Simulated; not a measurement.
**Cr: settings compared**

The command:

```bash
dft run input.yaml --threads 1 --pin off --max-ram 2560MiB --backend cpu --events-out ev --progress --plain --runs-dir out
```

The input file (plane waves):

```yaml
crystal:
  lattice:
    - [1.312096, 2.272615, 0.0]
    - [-1.312096, 2.272615, 0.0]
    - [0.0, 0.0, 4.107398]
  atoms:
    - { symbol: Cr, position: [0.33333, 0.33334, 0.25] }
    - { symbol: Cr, position: [0.66666, 0.66667, 0.75] }
  symmetry: { tolerance: 0.0003 }
kpoints:
  mp_grid: { grid: [8, 8, 5], shift: [0, 0, 0] }
magnetization:
  spin_polarized: false
scf:
  occupations: { method: cold, width: 0.0409 }
hamiltonian:
  pseudopotentials: { kind: paw }
  xc: pbesol
basis:
  ecutwfc: 420
output:
  forces: true
  stress: true
  eigenvalues: true
relax:
  max_steps: 40
  cell: {}
```

Origin of the cell: a known structure type with other elements, at an estimated volume, so it need not be a known compound.

Output of this run (shortened):

```
Warning: the atoms were moved onto the symmetric positions of the space group found under crystal.symmetry.tolerance 3.0e-4 (fractional; no operation is sought that the atoms, as they stand i […]
Pseudopotentials: kind: paw
Pseudopotential: Cr, paw, valence charge 14, recommended cutoff 420 eV (normal), Cr.paw
Functional definition: PBEsol
  exchange = pbesol_x
  correlation = pbesol_c
Crystal: 2 atoms, lattice volume = 24.496 Å³
Basis set: ecut = 420 eV, 487 PW (Γ), exchange–correlation on 36×36×60 points (8 copies of the dense FFT grid, shifted against one another)
Bands: 18, of which v1, the nominal top of the filled ones, is band 14 counted from 1 (13 counted from 0)
Symmetry: 24 space group operations
Space group: P63/mmc (ITA 194), of the structure as read, at distance tolerance 8.7e-4 Å
k-points: 30 of 320
Initial density: superposition of atomic densities (neutral atoms: chi_scale 0, normalization atom), corrected by the library's trained network
Functional: x = pbesol(κ = 0.804, μ = 0.123457), c = pbesol(β = 0.046)
SCF iter   1: F=—  HF=-6697.331385 eV  Δρ=8.27e-3  dr2=1.53e-2
SCF iter   2: F=—  HF=-6697.329589 eV  S|Δr|=    0.00e0  Δρ=4.71e-3  dr2=4.93e-3  defer=2
SCF iter   3: F=—  HF=-6697.328390 eV  S|Δr|=    0.00e0  Δρ=4.88e-4  dr2=5.26e-5  defer=2
SCF iter   4: F=—  HF=-6697.328392 eV  S|Δr|=    0.00e0  Δρ=3.49e-4  dr2=2.07e-5  defer=2
SCF iter   5: F=—  HF=-6697.328391 eV  S|Δr|=    0.00e0  Δρ=1.05e-4  dr2=1.69e-6  defer=2
SCF iter   6: F=-6697.328391 eV  HF=-6697.328391 eV  S|Δr|=    0.00e0  Δρ=2.25e-5  dr2=8.80e-8
relax step   1: F+E_penalty+E_count = -6697.328391 eV  Δ(F+E_penalty+E_count) = +0.000e0 eV  max|allowed force component| = 2.776e-17 eV/Å  Δτ_max = 0.0000 Å  P = -15.002 GPa  Ω = 24.496 Å³ […]
relax step   2: F+E_penalty+E_count = -6697.434346 eV  Δ(F+E_penalty+E_count) = -1.060e-1 eV  max|allowed force component| = 8.327e-17 eV/Å  Δτ_max = 0.0000 Å  P = -1.046 GPa  Ω = 22.964 Å³ […]
relax step   3: F+E_penalty+E_count = -6697.470438 eV  Δ(F+E_penalty+E_count) = -3.609e-2 eV  max|allowed force component| = 4.626e-18 eV/Å  Δτ_max = 0.0000 Å  P = +3.345 GPa  Ω = 22.551 Å³ […]
relax step   4: F+E_penalty+E_count = -6697.521784 eV  Δ(F+E_penalty+E_count) = -5.135e-2 eV  max|allowed force component| = 8.095e-18 eV/Å  Δτ_max = 0.0000 Å  P = +5.489 GPa  Ω = 22.396 Å³ […]
relax step   5: F+E_penalty+E_count = -6697.521723 eV  Δ(F+E_penalty+E_count) = +6.091e-5 eV  max|allowed force component| = 4.279e-17 eV/Å  Δτ_max = 0.0000 Å  P = +1.665 GPa  Ω = 22.835 Å³ […]
relax step   6: F+E_penalty+E_count = -6697.539711 eV  Δ(F+E_penalty+E_count) = -1.799e-2 eV  max|allowed force component| = 1.850e-17 eV/Å  Δτ_max = 0.0000 Å  P = -1.439 GPa  Ω = 23.016 Å³ […]
relax step   7: F+E_penalty+E_count = -6697.540379 eV  Δ(F+E_penalty+E_count) = -6.687e-4 eV  max|allowed force component| = 2.891e-18 eV/Å  Δτ_max = 0.0000 Å  P = +0.045 GPa  Ω = 22.880 Å³ […]
relax step   8: F+E_penalty+E_count = -6697.540379 eV  Δ(F+E_penalty+E_count) = +5.889e-7 eV  max|allowed force component| = 9.252e-18 eV/Å  Δτ_max = 0.0000 Å  P = -0.004 GPa  Ω = 22.884 Å³ […]
relax step   9: F+E_penalty+E_count = -6697.540953 eV  Δ(F+E_penalty+E_count) = -5.741e-4 eV  max|allowed force component| = 9.252e-18 eV/Å  Δτ_max = 0.0000 Å  P = +0.148 GPa  Ω = 22.884 Å³  stress off target by 3.85e-1 GPa […]
relax step  10: F+E_penalty+E_count = -6697.540975 eV  Δ(F+E_penalty+E_count) = -2.205e-5 eV  max|allowed force component| = 4.626e-18 eV/Å  Δτ_max = 0.0000 Å  P = -0.007 GPa  Ω = 22.901 Å³ […]
relax step  11: F+E_penalty+E_count = -6697.540986 eV  Δ(F+E_penalty+E_count) = -1.122e-5 eV  max|allowed force component| = 1.272e-17 eV/Å  Δτ_max = 0.0000 Å  P = -0.004 GPa  Ω = 22.901 Å³  stress off target by 2.61e-2 GPa […]
SCF 11 converged in 5 iterations: F = -6697.540986 eV  dr2 = 4.16e-12
basis re-selected at this cell: Δ(F+E_penalty+E_count) = -1.122e-5 eV, ΔP = +0.003 GPa vs the last step (what re-selecting the basis moved, of the pressure what is left beyond the Pulay corre […]
SCF converged after 5 iterations
Stability not checked: this state was not tested for a lower state beside it, because cold or Methfessel-Paxton smearing, or corrected tetrahedra, fill the levels in a way that the test cannot read (fill_not_monotonic; […]
Free energy (F): -6697.540986 eV
Harris-Foulkes:  -6697.540986 eV  (|F-HF|=3.64e-12)
Internal energy: -6697.540917 eV  (E = F + TS)
E sigma→0 (E₀):  -6697.540963 eV
Entropy (-TS):   -0.000069 eV (-0.035 meV/atom)
Fermi energy:    19.371238 eV
--- Per-component energies (eV) ---
  E_band       = -280.470190
  E_kinetic    = 689.447808
  E_local      = -2351.646587  (includes V_loc(G=0)·N_el)
  E_nonlocal   = 162.049783
  E_hartree    = 1028.323183
  E_xc         = -278.623091
  E_vxc        = -357.040680  (∫ρ·V_xc dr)
  E_paw        = -2335.456590  (= ΣΔE_a)
  E_vpaw       = -479.927693  (= ΣTr[D̂ρ^β])
  E_aug_tail   = 0.000688  (compensation charges beyond the density's cutoff)
  E_ewald      = -3611.956109
  E_core_change = 0.319999  (= ΣΔE_core)
  E_smearing   = -0.000069  (= −TS)
  Σ components = -6697.540986   (vs F -6697.540986, Δ=0.00e0)
--- Forces (eV/Å), atoms counted from 1 ---
  atom   1  Cr     0.000000    -0.000000     0.000000
  atom   2  Cr     0.000000     0.000000     0.000000
  max |Σ_I F_I| component: 2.31e-18 eV/Å
--- Stress (GPa, compression-positive) ---
       -0.018827       0.000000       0.000000
       -0.000000      -0.018827       0.000000
        0.000000       0.000000       0.026056
  P = ⅓ Tr σ = -0.0039 GPa (-0.039 kbar)
--- Relaxed structure (9 steps of the walk, 9 accepted, 2 SCFs on fresh bases) ---
  F+E_penalty+E_count = -6697.540986 eV   max|allowed force component| = 1.272e-17 eV/Å   (the final SCF, on the basis selected at the relaxed cell)
  cell:  # Å, volume = 22.9009 Å³
    - [1.227043, 2.125301, 0.0]
    - [-1.227043, 2.125301, 0.0]
    - [0.0, 0.0, 4.390784]
  atoms:
    - { symbol: Cr, position: [0.333333, 0.333333, 0.25] }
    - { symbol: Cr, position: [0.666667, 0.666667, 0.750000] }
```

The same input was run again with these changes:

1. `scf.eigensolver.kind` default → davidson; `basis.precision` default → f64
2. `crystal.symmetry` { tolerance: 0.0003 } → { detect: false }
3. `hamiltonian.hubbard` default → { sites: [{ species: Cr, l: d, u_eff: 1.0 }], double_counting: amf }; `hamiltonian.xc` pbesol → rpbe; `kpoints.mp_grid.grid` [8, 8, 5] → [6, 6, 4]
4. `hamiltonian.pseudopotentials` { kind: paw } → { kind: paw, source: jth }; `scf.occupations.width` 0.0409 → default; `scf.occupations.method` cold → tetrahedron_uncorrected

```tsv
run	end	SCF iterations	volume (Å³/atom)	max force component (eV/Å)	moment (μB)	ΔE(σ→0) (meV/atom)
base	converged	53	11.45	0.000	–	0
1	converged	58	11.45	0.000	–	0.00
2	converged	89	11.16	0.000	–	-425.47
3	converged	72	12.23	0.000	–	–
4	input refused	0	–	–	–	–
```

Energies are compared only where functional, datasets, charge and starting cell are the same.

Run 2 relaxed to another structure than the base run, so its differences aren't those of the setting alone.

Not properties of the system: run 3 (too coarse or loose: `kpoints.mp_grid.grid` = [6, 6, 4]).

Caveats of the base run: no spin polarisation, so a magnetic state may lie lower; the k mesh is coarse if the cell is a metal; the relaxation held the start's symmetry, so the end may be a saddle point.

Run 2: the program displaced the start to leave a saddle point.
Run 3: forces of this functional can be a tenth off on datasets made under PBE.

The base run ran for 8.7 s on 1 thread of Arm Neoverse V2, with other jobs on the host, peak memory 0.28 GiB, from the program's own first density.
